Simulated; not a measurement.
# As2S3 — ⁷⁵As nuclear quadrupole resonance

Cell: an entry of the Crystallography Open Database (COD) whose atoms were relaxed with PBE, the cell held.

```
As S
1.0
     4.25600    0.00000    0.00000
     0.00000    9.57700    0.00000
    -4.11982    0.00000   11.47419
As S
8 12
Direct
  0.40782 0.19216 0.26566
  0.59218 0.69216 0.23434
  0.59218 0.80784 0.73434
  0.40782 0.30784 0.76566
  0.12988 0.32208 0.48758
  0.87012 0.82208 0.01242
  0.87012 0.67792 0.51242
  0.12988 0.17792 0.98758
  0.90283 0.12022 0.39925
  0.09717 0.62022 0.10075
  0.09717 0.87978 0.60075
  0.90283 0.37978 0.89925
  0.35109 0.40075 0.34936
  0.64891 0.90075 0.15064
  0.64891 0.59925 0.65064
  0.35109 0.09925 0.84936
  0.56975 0.29526 0.12167
  0.43025 0.79526 0.37833
  0.43025 0.70474 0.87833
  0.56975 0.20474 0.62167
```

Atoms are numbered from 1 in the order listed; like atoms form one site, named after its first atom.

Level of theory: DFT, r2SCAN, plane waves and PAW, scalar-relativistic, 500 eV cutoff, Γ-centred 7×3×3 k-points, Fermi–Dirac smearing 0.02 eV.

⁷⁵As: I = 3/2, Q = 311.0 mb (year-2017 value). Static lattice, zero field.

(1) Predict the zero-field ⁷⁵As lines of each site.

Answers

(1) For I = 3/2 there is one line, ν = (|C_Q|/2)(1 + η²/3)^½.

| site | atoms | V_zz (10²¹ V/m²) | C_Q (MHz) | η | line frequencies (MHz) |
| --- | --- | --- | --- | --- | --- |
| As1 | 1, 2, 3, 4 | -17.17 | -129 | 0.17 | 64.9 |
| As5 | 5, 6, 7, 8 | -17.94 | -135 | 0.11 | 67.6 |

At As1 and As5 V_zz stands upright on the plane through its three neighbours (within 12°) in each case.

The largest force is 0.4 eV/Å, so the atoms aren't at the calculated equilibrium and relaxing them would move these values.

Time and hardware: the run behind this (20 atoms in its input) took 3.3 min (wall time) on one thread of Arm Neoverse V2. Launch command: `dft run input.yaml --threads 1 --pin off --max-ram 3072MiB --backend cpu --events-out ev --progress --plain --runs-dir out`. The host was shared, and the program was a development build.
